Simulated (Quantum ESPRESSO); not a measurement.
# KF (Carobbiite): modes at Γ and the response to a field, part 3 of 4

Aim: the zone-centre modes of KF (Carobbiite).

Quantum ESPRESSO 7.5; DFT LDA, scalar-relativistic, plane waves, GBRV ultrasoft pseudopotentials.

So far. Step 6 (Modes with the sum rule): The rule moves no optical mode by more than 0.2 cm⁻¹. Step 7 (Modes along a direction of q (1 0 0)): The field moves one mode, from 212 to 340 cm⁻¹; the others stay.

### Step 9. Zone-centre response, volume × 0.94

It starts from a fresh copy of the ground state of step 8.

File ph.in:

```
phonons
&INPUTPH
  prefix = 'x'
  outdir = './tmp'
  fildyn = 's.dyn'
  tr2_ph = 1.0d-18
  epsil  = .true.
/
0.000000000000 0.000000000000 0.000000000000
```

Run with:

```
OMP_NUM_THREADS=1 mpirun -n 4 ph.x -nk 4 -in ph.in > ph.out
```

Output:

```text
[banners, grids, parts of the stress and lines that vanish by symmetry left out]
[banner, memory and clock lines left out]
Program PHONON v.7.5

     ./tmp/x.save/

     IMPORTANT: XC functional enforced from input :
     Exchange-correlation= PZ
                           (   1   1   0   0   0   0   0)
     Any further DFT definition will be discarded
     Please, verify this is what you really want

     G-vector sticks info

     Reading collected, re-writing distributed wavefunctions in ./tmp/

     Number and degeneracy of irreps per q-point
       N         xq(1)         xq(2)         xq(3)   N irreps
       1   0.000000000   0.000000000   0.000000000       2
        3   3

     Calculation of q =    0.0000000   0.0000000   0.0000000

     phonons

     bravais-lattice index     =            2
     lattice parameter (alat)  =       9.5478  a.u.
     unit-cell volume          =     217.5970 (a.u.)^3
     number of atoms/cell      =            2
     number of atomic types    =            2
     kinetic-energy cut-off    =      55.0000  Ry
     charge density cut-off    =     440.0000  Ry
     convergence threshold     =      1.0E-18
     beta                      =       0.7000
     number of iterations used =            4
     Exchange-correlation= PZ
                           (   1   1   0   0   0   0   0)

     celldm(1)=    9.54782  celldm(2)=    0.00000  celldm(3)=    0.00000
     celldm(4)=    0.00000  celldm(5)=    0.00000  celldm(6)=    0.00000

     crystal axes: (cart. coord. in units of alat)
               a(1) = ( -0.5000  0.0000  0.5000 )
               a(2) = (  0.0000  0.5000  0.5000 )
               a(3) = ( -0.5000  0.5000  0.0000 )

     reciprocal axes: (cart. coord. in units 2 pi/alat)
               b(1) = ( -1.0000 -1.0000  1.0000 )
               b(2) = (  1.0000  1.0000  1.0000 )
               b(3) = ( -1.0000  1.0000 -1.0000 )

     Atoms inside the unit cell:

     Cartesian axes

     site n.  atom      mass           positions (alat units)
        1  K      39.0983   tau(    1) = (    0.00000    0.00000    0.00000  )
        2  F      18.9984   tau(    2) = (   -0.50000    0.50000    0.50000  )

     Computing dynamical matrix for
                    q = (   0.0000000   0.0000000   0.0000000 )

     49 Sym.Ops. (with q -> -q+G )

     G cutoff = 1016.0184  (  34015 G-vectors)     FFT grid: ( 45, 45, 45)
     G cutoff =  508.0092  (  12039 G-vectors)  smooth grid: ( 32, 32, 32)
     number of k points=    29
                       cart. coord. in units 2pi/alat
        k(    1) = (   0.0000000   0.0000000   0.0000000), wk =   0.0039062
        k(    2) = (  -0.1250000   0.1250000  -0.1250000), wk =   0.0312500
        k(    3) = (  -0.2500000   0.2500000  -0.2500000), wk =   0.0312500
        [... further k-points left out ...]

     PseudoPot. # 1 for K  read from file:
     ./pseudo/K.upf
     Pseudo is Ultrasoft + core correction, Zval =  9.0
     Using radial grid of  841 points,  6 beta functions with:
                l(1) =   0
                l(2) =   0
                l(3) =   1
                l(4) =   1
                l(5) =   2
                l(6) =   2
     Q(r) pseudized with  6 coefficients,  rinner =    1.500   1.500   1.500
                                                       1.500   1.500

     PseudoPot. # 2 for F  read from file:
     ./pseudo/F.upf
     Pseudo is Ultrasoft, Zval =  7.0
     Using radial grid of  799 points,  4 beta functions with:
                l(1) =   0
                l(2) =   0
                l(3) =   1
                l(4) =   1
     Q(r) pseudized with  8 coefficients,  rinner =    0.950   0.950   0.950

     Mode symmetry, O_h (m-3m)  point group:

     Electric field:
     Dielectric constant
     Born effective charges as d Force / d E

     Atomic displacements:
     There are    2 irreducible representations

     Representation     1      3 modes -  To be done

     Representation     2      3 modes -  To be done

     Alpha used in Ewald sum =   2.8000

     Electric Fields Calculation

      iter #   1   av.it.:   6.4
      thresh= 1.000E-02 alpha_mix =  0.700 |ddv_scf|^2 =  1.363E-08

      iter #   2   av.it.:  12.3
      thresh= 1.167E-05 alpha_mix =  0.700 |ddv_scf|^2 =  1.583E-09

      iter #   3   av.it.:  12.1
      thresh= 3.978E-06 alpha_mix =  0.700 |ddv_scf|^2 =  1.124E-11

      iter #   4   av.it.:  12.2
      thresh= 3.352E-07 alpha_mix =  0.700 |ddv_scf|^2 =  3.961E-13

      iter #   5   av.it.:  11.9
      thresh= 6.294E-08 alpha_mix =  0.700 |ddv_scf|^2 =  2.590E-15

      iter #   6   av.it.:  12.5
      thresh= 5.089E-09 alpha_mix =  0.700 |ddv_scf|^2 =  1.849E-17

      iter #   7   av.it.:  11.8
      thresh= 4.300E-10 alpha_mix =  0.700 |ddv_scf|^2 =  3.655E-19

     End of electric fields calculation

          Dielectric constant in cartesian axis

          (       2.142914099       0.000000000       0.000000000 )
          (      -0.000000000       2.142914099       0.000000000 )
          (       0.000000000       0.000000000       2.142914099 )

          Effective charges (d Force / dE) in cartesian axis without acoustic sum rule applied (asr)

           atom    1  K     Mean Z*:        1.16095
      Ex  (        1.16095       -0.00000       -0.00000 )
      Ey  (       -0.00000        1.16095        0.00000 )
      Ez  (       -0.00000        0.00000        1.16095 )
           atom    2  F     Mean Z*:       -1.15854
      Ex  (       -1.15854       -0.00000        0.00000 )
      Ey  (        0.00000       -1.15854       -0.00000 )
      Ez  (        0.00000       -0.00000       -1.15854 )

          Effective charges Sum: Mean:        0.00241
              0.00241       -0.00000        0.00000
             -0.00000        0.00241        0.00000
              0.00000        0.00000        0.00241

          Effective charges (d Force / dE) in cartesian axis with asr applied:
           atom    1  K     Mean Z*:        1.15974
      E*x (        1.15974       -0.00000       -0.00000 )
      E*y (       -0.00000        1.15974        0.00000 )
      E*z (       -0.00000        0.00000        1.15974 )
           atom    2  F     Mean Z*:       -1.15974
      E*x (       -1.15974        0.00000        0.00000 )
      E*y (        0.00000       -1.15974       -0.00000 )
      E*z (        0.00000       -0.00000       -1.15974 )

     Representation #   1 modes #   1   2   3

     Self-consistent Calculation

      iter #   1   av.it.:   7.0
      thresh= 1.000E-02 alpha_mix =  0.700 |ddv_scf|^2 =  7.140E-07

      iter #   2   av.it.:  12.4
      thresh= 8.450E-05 alpha_mix =  0.700 |ddv_scf|^2 =  4.138E-09

      iter #   3   av.it.:  12.9
      thresh= 6.433E-06 alpha_mix =  0.700 |ddv_scf|^2 =  4.159E-10

      iter #   4   av.it.:  12.5
      thresh= 2.039E-06 alpha_mix =  0.700 |ddv_scf|^2 =  1.121E-12

      iter #   5   av.it.:  12.7
      thresh= 1.059E-07 alpha_mix =  0.700 |ddv_scf|^2 =  6.384E-15

      iter #   6   av.it.:  12.1
      thresh= 7.990E-09 alpha_mix =  0.700 |ddv_scf|^2 =  3.048E-17

      iter #   7   av.it.:  12.1
      thresh= 5.521E-10 alpha_mix =  0.700 |ddv_scf|^2 =  4.315E-19

     End of self-consistent calculation

     Convergence has been achieved

     Representation #   2 modes #   4   5   6

     Self-consistent Calculation

      iter #   1   av.it.:   7.6
      thresh= 1.000E-02 alpha_mix =  0.700 |ddv_scf|^2 =  6.658E-07

      iter #   2   av.it.:  12.8
      thresh= 8.160E-05 alpha_mix =  0.700 |ddv_scf|^2 =  6.873E-08

      iter #   3   av.it.:  12.6
      thresh= 2.622E-05 alpha_mix =  0.700 |ddv_scf|^2 =  1.656E-10

      iter #   4   av.it.:  12.2
      thresh= 1.287E-06 alpha_mix =  0.700 |ddv_scf|^2 =  4.829E-14

      iter #   5   av.it.:  12.8
      thresh= 2.197E-08 alpha_mix =  0.700 |ddv_scf|^2 =  1.512E-15

      iter #   6   av.it.:  12.7
      thresh= 3.888E-09 alpha_mix =  0.700 |ddv_scf|^2 =  2.074E-17

      iter #   7   av.it.:  12.6
      thresh= 4.555E-10 alpha_mix =  0.700 |ddv_scf|^2 =  4.098E-20

     End of self-consistent calculation

     Convergence has been achieved

     Number of q in the star =    1
     List of q in the star:
          1   0.000000000   0.000000000   0.000000000

          Dielectric constant in cartesian axis

          (       2.142914099       0.000000000       0.000000000 )
          (      -0.000000000       2.142914099       0.000000000 )
          (       0.000000000       0.000000000       2.142914099 )

          Effective charges (d Force / dE) in cartesian axis without acoustic sum rule applied (asr)

           atom    1  K     Mean Z*:        1.16095
      Ex  (        1.16095       -0.00000       -0.00000 )
      Ey  (       -0.00000        1.16095        0.00000 )
      Ez  (       -0.00000        0.00000        1.16095 )
           atom    2  F     Mean Z*:       -1.15854
      Ex  (       -1.15854       -0.00000        0.00000 )
      Ey  (        0.00000       -1.15854       -0.00000 )
      Ez  (        0.00000       -0.00000       -1.15854 )

          Effective charges Sum: Mean:        0.00241
              0.00241       -0.00000        0.00000
             -0.00000        0.00241        0.00000
              0.00000        0.00000        0.00241

          Effective charges (d Force / dE) in cartesian axis with asr applied:
           atom    1  K     Mean Z*:        1.15974
      E*x (        1.15974       -0.00000       -0.00000 )
      E*y (       -0.00000        1.15974        0.00000 )
      E*z (       -0.00000        0.00000        1.15974 )
           atom    2  F     Mean Z*:       -1.15974
      E*x (       -1.15974        0.00000        0.00000 )
      E*y (        0.00000       -1.15974       -0.00000 )
      E*z (        0.00000       -0.00000       -1.15974 )

     Diagonalizing the dynamical matrix

     q = (    0.000000000   0.000000000   0.000000000 )

 **************************************************************************
     freq (    1) =      -0.369236 [THz] =     -12.316380 [cm-1]
     freq (    2) =      -0.369236 [THz] =     -12.316380 [cm-1]
     freq (    3) =      -0.369236 [THz] =     -12.316380 [cm-1]
     freq (    4) =       7.327730 [THz] =     244.426761 [cm-1]
     freq (    5) =       7.327730 [THz] =     244.426761 [cm-1]
     freq (    6) =       7.327730 [THz] =     244.426761 [cm-1]
 **************************************************************************

     Mode symmetry, O_h (m-3m)  point group:

     freq (   1-   3) =        -12.3  [cm-1]   --> T_1u G_15  G_4- I
     freq (   4-   6) =        244.4  [cm-1]   --> T_1u G_15  G_4- I
```

The job ended after 29 s (4 MPI ranks of Intel Xeon 6975P-C (Granite Rapids), shared host).

This step gave:

- largest acoustic frequency at the zone centre before the sum rule: -12.32 cm⁻¹
- highest optical zone-centre mode (no LO-TO term): 244.4 cm⁻¹
- lowest optical zone-centre mode: 244.4 cm⁻¹
- mean high-frequency dielectric constant: 2.143
- largest Born charge in size (third of the trace): 1.161 e

Born charge (rows field, columns displacement), before the sum rule (e), principal values of the symmetric part by kind of site:

```
atom  atoms with these values    low  middle   high   mean
  K1                        1   1.16    1.16   1.16   1.16
  F2                        1  -1.16   -1.16  -1.16  -1.16
```

In full for K1:

```
1.16 0.00 0.00
0.00 1.16 0.00
0.00 0.00 1.16
```

High-frequency dielectric tensor:

```
2.14 0.00 0.00
0.00 2.14 0.00
0.00 0.00 2.14
```

The highest optical mode without the LO-TO term lies at 244.4 cm⁻¹.

### Step 10. Ground state, volume × 0.97

File scf.in:

```
&CONTROL
  calculation = 'scf'
  prefix      = 'x'
  outdir      = './tmp'
  pseudo_dir  = './pseudo'
  tprnfor     = .true.
  tstress     = .true.
/
&SYSTEM
  ibrav       = 2
  celldm(1)   = 9.64833296
  nat         = 2
  ntyp        = 2
  ecutwfc     = 55.0
  ecutrho     = 440.0
  occupations = 'fixed'
  nbnd        = 10
/
&ELECTRONS
  conv_thr         = 1.0d-12
  mixing_beta      = 0.7
  electron_maxstep = 100
/
ATOMIC_SPECIES
 K      39.0983  K.upf
 F      18.9984  F.upf
ATOMIC_POSITIONS crystal
 K      0.000000000   0.000000000   0.000000000
 F      0.500000000   0.500000000   0.500000000
K_POINTS automatic
 8 8 8 0 0 0
```

Run with:

```
OMP_NUM_THREADS=1 mpirun -n 4 pw.x -nk 4 -in scf.in > scf.out
```

Output:

```text
[banners, grids, parts of the stress and lines that vanish by symmetry left out]
[banner, memory and clock lines left out]
Program PWSCF v.7.5

[...]
kinetic-energy cutoff     =      55.0000  Ry
     charge density cutoff     =     440.0000  Ry
     scf convergence threshold =      1.0E-12
[...]
Exchange-correlation=  SLA  PZ   NOGX NOGC
                           (   1   1   0   0   0   0   0)
[...]
48 Sym. Ops., with inversion, found
[...]
number of k points=    29
[...]
End of self-consistent calculation
[...]
highest occupied, lowest unoccupied level (ev):     2.1030    8.6484
!    total energy              =    -105.77028262 Ry
[...]
convergence has been achieved in  22 iterations
[...]
atom    1 type  1   force =     0.00000000    0.00000000    0.00000000
     atom    2 type  2   force =    -0.00000000    0.00000000   -0.00000000
     Total force =     0.000000     Total SCF correction =     0.000000
[...]
total   stress  (Ry/bohr**3)                   (kbar)     P=       15.18
[...]
XML data file, charge density, pseudopotentials, collected wavefunctions
```

The job ended after 5.1 s (4 MPI ranks).

This step gave:

| Quantity | Value |
| --- | --- |
| volume per atom | 16.64 Å³ |
| pressure | 1.518 GPa |
| gap on the k-mesh | 6.545 eV |

### Step 11. Linear response at Γ, volume × 0.97

It starts from a fresh copy of the ground state of step 10.

ph.in is that of step 9.

Run with:

```
OMP_NUM_THREADS=1 mpirun -n 4 ph.x -nk 4 -in ph.in > ph.out
```

Output:

```text
[banners, grids, parts of the stress and lines that vanish by symmetry left out]
[banner, memory and clock lines left out]
Program PHONON v.7.5

[...]
Exchange-correlation= PZ
                           (   1   1   0   0   0   0   0)
[...]
kinetic-energy cut-off    =      55.0000  Ry
     charge density cut-off    =     440.0000  Ry
     convergence threshold     =      1.0E-18
[...]
Exchange-correlation= PZ
                           (   1   1   0   0   0   0   0)
[...]
q = (   0.0000000   0.0000000   0.0000000 )
     49 Sym.Ops. (with q -> -q+G )
     G cutoff = 1037.5225  (  35053 G-vectors)     FFT grid: ( 45, 45, 45)
     G cutoff =  518.7612  (  12339 G-vectors)  smooth grid: ( 36, 36, 36)
     number of k points=    29
[...]
Mode symmetry, O_h (m-3m)  point group:
[...]
Dielectric constant
[...]
End of electric fields calculation
          Dielectric constant in cartesian axis
[...]
Ey  (        0.00000        1.15505       -0.00000 )
      Ez  (        0.00000       -0.00000        1.15505 )
           atom    2  F     Mean Z*:       -1.15262
      Ex  (       -1.15262        0.00000        0.00000 )
      Ey  (        0.00000       -1.15262       -0.00000 )
      Ez  (        0.00000       -0.00000       -1.15262 )
          Effective charges Sum: Mean:        0.00243
[...]
Effective charges (d Force / dE) in cartesian axis with asr applied:
           atom    1  K     Mean Z*:        1.15384
[...]
atom    2  F     Mean Z*:       -1.15384
[...]
q = (    0.000000000   0.000000000   0.000000000 )
[...]
freq (    1) =      -0.306078 [THz] =     -10.209647 [cm-1]
     freq (    2) =      -0.306078 [THz] =     -10.209647 [cm-1]
     freq (    3) =      -0.306078 [THz] =     -10.209647 [cm-1]
     freq (    4) =       6.833425 [THz] =     227.938539 [cm-1]
     freq (    5) =       6.833425 [THz] =     227.938539 [cm-1]
     freq (    6) =       6.833425 [THz] =     227.938539 [cm-1]
[...]
Mode symmetry, O_h (m-3m)  point group:
     freq (   1-   3) =        -10.2  [cm-1]   --> T_1u G_15  G_4- I
     freq (   4-   6) =        227.9  [cm-1]   --> T_1u G_15  G_4- I
```

It took 33 s on 4 MPI ranks; 2.2 min of CPU time.

This step gave:

```
miss of the charge sum rule                                       : 0.002430 e
largest acoustic frequency at the zone centre before the sum rule : -10.21 cm⁻¹
highest optical zone-centre mode (no LO-TO term)                  : 227.9 cm⁻¹
lowest optical zone-centre mode                                   : 227.9 cm⁻¹
mean high-frequency dielectric constant                           : 2.119
largest Born charge in size (third of the trace)                  : 1.155 e
```

Born charge (rows field, columns displacement), before the sum rule (e), principal values of the symmetric part by kind of site:

```csv
atom,atoms with these values,low,middle,high,mean
K1,1,1.16,1.16,1.16,1.16
F2,1,-1.15,-1.15,-1.15,-1.15
```

In full for F2:

```
-1.15  0.00  0.00
 0.00 -1.15  0.00
 0.00  0.00 -1.15
```

The highest optical mode without the LO-TO term lies at 227.9 cm⁻¹, -16.5 from the run before.

### Step 12. Ground state, volume × 1.03

Changes to scf.in since step 10:

```diff
@@ -10,3 +10,3 @@
   ibrav       = 2
-  celldm(1)   = 9.64833296
+  celldm(1)   = 9.84330131
   nat         = 2
```

Run with:

```
OMP_NUM_THREADS=1 mpirun -n 4 pw.x -nk 4 -in scf.in > scf.out
```

Output:

```text
[banners, grids, parts of the stress and lines that vanish by symmetry left out]
[banner, memory and clock lines left out]
Program PWSCF v.7.5

[...]
kinetic-energy cutoff     =      55.0000  Ry
     charge density cutoff     =     440.0000  Ry
     scf convergence threshold =      1.0E-12
[...]
Exchange-correlation=  SLA  PZ   NOGX NOGC
                           (   1   1   0   0   0   0   0)
[...]
48 Sym. Ops., with inversion, found
[...]
number of k points=    29
[...]
End of self-consistent calculation
[...]
highest occupied, lowest unoccupied level (ev):     1.6190    7.8177
!    total energy              =    -105.77043676 Ry
[...]
convergence has been achieved in  17 iterations
[...]
atom    1 type  1   force =     0.00000000    0.00000000   -0.00000000
     atom    2 type  2   force =     0.00000000    0.00000000   -0.00000000
     Total force =     0.000000     Total SCF correction =     0.000000
[...]
total   stress  (Ry/bohr**3)                   (kbar)     P=      -11.58
[...]
XML data file, charge density, pseudopotentials, collected wavefunctions
```

Run time: 4.8 s. Hardware: 4 MPI ranks; 19 s of CPU time.

Read from the output:

```yaml
volume_per_atom: 17.67 Å³
pressure: -1.158 GPa
gap_on_the_k_mesh: 6.199 eV
```

### Step 13. Linear response at Γ, volume × 1.03

It starts from a fresh copy of the ground state of step 12.

ph.in is that of step 11.

Run with:

```
OMP_NUM_THREADS=1 mpirun -n 4 ph.x -nk 4 -in ph.in > ph.out
```

Output:

```text
[banners, grids, parts of the stress and lines that vanish by symmetry left out]
[banner, memory and clock lines left out]
Program PHONON v.7.5

[...]
Exchange-correlation= PZ
                           (   1   1   0   0   0   0   0)
[...]
kinetic-energy cut-off    =      55.0000  Ry
     charge density cut-off    =     440.0000  Ry
     convergence threshold     =      1.0E-18
[...]
Exchange-correlation= PZ
                           (   1   1   0   0   0   0   0)
[...]
q = (   0.0000000   0.0000000   0.0000000 )
     49 Sym.Ops. (with q -> -q+G )
     G cutoff = 1079.8775  (  37117 G-vectors)     FFT grid: ( 48, 48, 48)
     G cutoff =  539.9388  (  13323 G-vectors)  smooth grid: ( 36, 36, 36)
     number of k points=    29
[...]
Mode symmetry, O_h (m-3m)  point group:
[...]
Dielectric constant
[...]
End of electric fields calculation
          Dielectric constant in cartesian axis
[...]
Ey  (        0.00000        1.14537       -0.00000 )
      Ez  (        0.00000       -0.00000        1.14537 )
           atom    2  F     Mean Z*:       -1.14299
      Ex  (       -1.14299        0.00000        0.00000 )
      Ey  (        0.00000       -1.14299        0.00000 )
      Ez  (        0.00000        0.00000       -1.14299 )
          Effective charges Sum: Mean:        0.00237
[...]
Effective charges (d Force / dE) in cartesian axis with asr applied:
           atom    1  K     Mean Z*:        1.14418
[...]
atom    2  F     Mean Z*:       -1.14418
[...]
q = (    0.000000000   0.000000000   0.000000000 )
[...]
freq (    1) =      -0.373602 [THz] =     -12.462009 [cm-1]
     freq (    2) =      -0.373602 [THz] =     -12.462009 [cm-1]
     freq (    3) =      -0.373602 [THz] =     -12.462009 [cm-1]
     freq (    4) =       5.897874 [THz] =     196.731885 [cm-1]
     freq (    5) =       5.897874 [THz] =     196.731885 [cm-1]
     freq (    6) =       5.897874 [THz] =     196.731885 [cm-1]
[...]
Mode symmetry, O_h (m-3m)  point group:
     freq (   1-   3) =        -12.5  [cm-1]   --> T_1u G_15  G_4- I
     freq (   4-   6) =        196.7  [cm-1]   --> T_1u G_15  G_4- I
```

Run time: 36 s. Hardware: 4 MPI ranks; 2.4 min of CPU time.

Read from the output:

| Quantity | Value |
| --- | --- |
| miss of the charge sum rule | 0.002380 e |
| largest acoustic frequency at the zone centre before the sum rule | -12.46 cm⁻¹ |
| highest optical zone-centre mode (no LO-TO term) | 196.7 cm⁻¹ |
| lowest optical zone-centre mode | 196.7 cm⁻¹ |
| mean high-frequency dielectric constant | 2.075 |
| largest Born charge in size (third of the trace) | 1.145 e |

Born charge (rows field, columns displacement), before the sum rule (e), principal values of the symmetric part by kind of site:

```
atom  atoms with these values    low  middle   high   mean
  K1                        1   1.15    1.15   1.15   1.15
  F2                        1  -1.14   -1.14  -1.14  -1.14
```

In full for F2:

```
-1.14  0.00  0.00
 0.00 -1.14  0.00
 0.00  0.00 -1.14
```

The highest optical mode without the LO-TO term lies at 196.7 cm⁻¹, -31.2 from the run before.

(Part 3 of 4 ends here.)

[Host names and launcher messages were left out of these logs when they were recorded.]

[Logs are printed without paths, hosts, clocks, repeated set-up lines and the standing remarks that a program may print on its own settings, such as how far it seeks lower states.]

[Hosts, paths, dates, database ids (printed as entryN), source tags and the programs' standing remarks are cut or masked in the printed files.]
